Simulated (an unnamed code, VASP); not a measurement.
**One calculation of ZnF2, two programs**

```xyz
6
Lattice="4.5402 0.0000 0.0000 0.0000 4.6820 0.0000 0.0000 0.0000 3.0958" Properties=species:S:1:pos:R:3 pbc="T T T"
Zn    0.0000    0.0000    0.0000
Zn    2.2701    2.3410    1.5479
F     1.2592    1.5304    0.0000
F     1.0109    3.8714    1.5479
F     3.2810    3.1515    0.0000
F     3.5293    0.8106    1.5479
```

Alike in both runs: functional r2SCAN; k mesh 4 × 4 × 6; occupations gaussian, width 0.1 eV; no spin polarisation.

The unnamed code relaxed the structure, and its values are those at the end. VASP's run is a single point on that final structure, the one shown.

|  | VASP | unnamed code |
| --- | --- | --- |
| version | VASP 6.6.1 | unnamed code |
| potentials or method | VASP PAW PBE potentials, release 64 (Zn, F) | scalar-relativistic, plane waves, PAW |
| plane-wave cutoff (eV) | 520 | 500 |
| valence electrons in the cell | 52 | 52 |

VASP gave:

```
gap on the k mesh at the Fermi level (eV) : 4.26
least direct gap on the mesh (eV)         : 4.26
pressure (GPa)                            : 6.2
rms of the force components (eV/Å)        : 0.008
```

Task: Estimate the unnamed code's values.

Result: gap on the k mesh at the Fermi level (eV): 4.33; least direct gap on the mesh (eV): 4.33; pressure (GPa): 5.4; rms of the force components (eV/Å): 0.002.

With one functional, cell and mesh, what is left measures potentials, basis and numerics.

Caveats: the PAW data sets were made with another functional, which shifts forces and pressure a little (VASP). r2SCAN opens gaps a little over a GGA but as a rule still falls short of measured ones.

Time and hardware:

|  | unnamed code | VASP |
| --- | --- | --- |
| wall time | 33 s | not given |
| run on | 4 threads | 1 core |
| processor | Intel Xeon at 2.7 GHz | AMD EPYC 7R43 (Zen 3) |
| launch command | `dft run input.yaml --threads 4 --pin off --max-ram 10240MiB --backend cpu --events-out ev --progress --plain --runs-dir out` | `mpirun -np 1 vasp_std > vasp.out` |

Each time is that of a single run on a host shared with other jobs, which can slow it. The unnamed code's time covers its whole relaxation, of 7 steps. The unnamed code was a development build. These times show the scale of the cost.
